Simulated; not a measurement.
B4Sb3As as one 8-atom ordering (R3m) on the zincblende lattice: a single-point calculation (r2SCAN). The cell was relaxed beforehand with r2SCAN.

```yaml
crystal:
  lattice:
    - [1.8185544018, 1.0499428734, 11.8733022684]
    - [-1.8185544018, 1.0499428734, 11.8733022684]
    - [0.0, -2.0998857469, 11.8733022684]
  atoms:
    - { symbol: As, position: [-0.0010187263, -0.0010187263, -0.0010187263] }
    - { symbol: Sb, position: [0.7480621968, 0.7480621968, 0.7480621968] }
    - { symbol: Sb, position: [0.5002230415, 0.5002230415, 0.5002230415] }
    - { symbol: Sb, position: [0.252355339, 0.252355339, 0.252355339] }
    - { symbol: B, position: [0.6840447153, 0.6840447153, 0.6840447153] }
    - { symbol: B, position: [0.4365733141, 0.4365733141, 0.4365733141] }
    - { symbol: B, position: [0.188754649, 0.188754649, 0.188754649] }
    - { symbol: B, position: [0.9410054704, 0.9410054704, 0.9410054704] }
kpoints:
  mp_grid: { grid: [8, 8, 8] }
  band_path:
    path:
      - [0.0, 0.0, 0.0]
      - [-0.5, -0.5, -0.5]
      - [-0.5, -0.1718797784, -0.8281202216]
      - [-0.1718797784, 0.1718797784, -0.5]
      - [0.0, 0.0, -0.5]
      - [0.0, 0.3359398892, -0.3359398892]
      - [-0.3359398892, 0.0, -0.6640601108]
      - [-0.5, 0.0, -0.5]
      - [0.260417, 0.260417, -0.161458]
    npoints: 1
hamiltonian:
  xc: r2scan
scf:
  occupations: { method: fixed }
  n_extra_bands: 6
output:
  forces: true
  stress: true
  eigenvalues: true
  write_density: true
  write_potential: true
  elf: true
  volumetric_format: npy
```

The output follows, shortened, with numbered blanks.
```
scf.n_extra_bands = 6 over 36 filled bands (N_el = 72.0): the run solves 42 bands
Functional definition: r2SCAN
Crystal: 8 atoms, lattice volume = 136.024 Å³
Basis set: ecut = 500 eV, 3487 PW (Γ), FFT grids on a1−a2, a2, −a2+a3
Symmetry: 6 space group operations
Space group: R3m (ITA 160)
k-points: 65 of 512 (time reversal used)
SCF 1 converged in 8 iterations: F = -24986.126695 eV  dr2 = 1.11e-8
NSCF: frozen V_eff on 9 k-points
SCF converged after 8 iterations
Free energy (F): -24986.126695 eV
[1]
--- Per-component energies (eV) ---
  E_band       = -711.736556
  E_kinetic    = 910.944814
  E_local      = -6572.991651
  E_nonlocal   = 474.141623
  E_hartree    = 3163.973542
  E_xc         = -578.880985
  E_vxc        = -552.322601
  E_paw        = -15984.804308
  E_vpaw       = -1331.310705
  E_vtau       = 31.862025
  E_ewald      = -6398.496651
  E_core_change = -0.013065
--- Stress (GPa, compression-positive) ---
[2]
--- Band table (eV; the first three rows and the last of 65) ---
[3]
```

The rows of the band table are 0: (0, 0, 0) = Γ, 1: (0, 0, 1/8), 2: (0, 0, 1/4), 64: (-1/2, -1/2, -1/2) = T.

Problem. Fill in the blanks. They hold the stress, the Fermi energy and the band table.

Solution.
```
[1]
Fermi energy:    10.663001 eV
[2]
       -0.002286       0.000000       0.000000
        0.000000      -0.002286       0.000000
        0.000000       0.000000      -0.001410
  P = ⅓ Tr σ = -0.0020 GPa (-0.020 kbar)
[3]
  k-point 0: bands = […, 9.3917, 9.6959, 9.6959, 10.4624, 10.6630, 10.6630, 11.7025, 13.2721, 13.4553, 13.6146, …]
  k-point 1: bands = […, 8.7490, 8.7630, 9.0172, 9.6352, 10.1266, 10.1708, 12.5790, 13.5429, 13.7083, 13.9154, …]
  k-point 2: bands = […, 7.2978, 7.6023, 7.9013, 9.0398, 9.2990, 9.4095, 12.0301, 12.7550, 13.4476, 13.9194, …]
  k-point 64: bands = […, 9.2161, 9.2161, 10.1078, 10.1078, 10.3586, 10.3586, 11.7377, 13.2161, 13.6200, 13.7672, …]
```
Only the leading digits can be foreseen; the rest is this run's record.

Run as `dft run input.yaml --threads 4 --pin off --max-ram 6451MiB --backend cpu --events-out ev --progress --plain --runs-dir out`. It took 29 s on 4 threads of Arm Neoverse V1, with other jobs on the host, load about 0.6 per core; peak host memory 0.86 GiB.

(Calculated; spin-unpolarised; the phase may be known or hypothetical.)

No spin-orbit coupling is included; it can move band edges with weight on the heavy atoms by tenths of an eV.
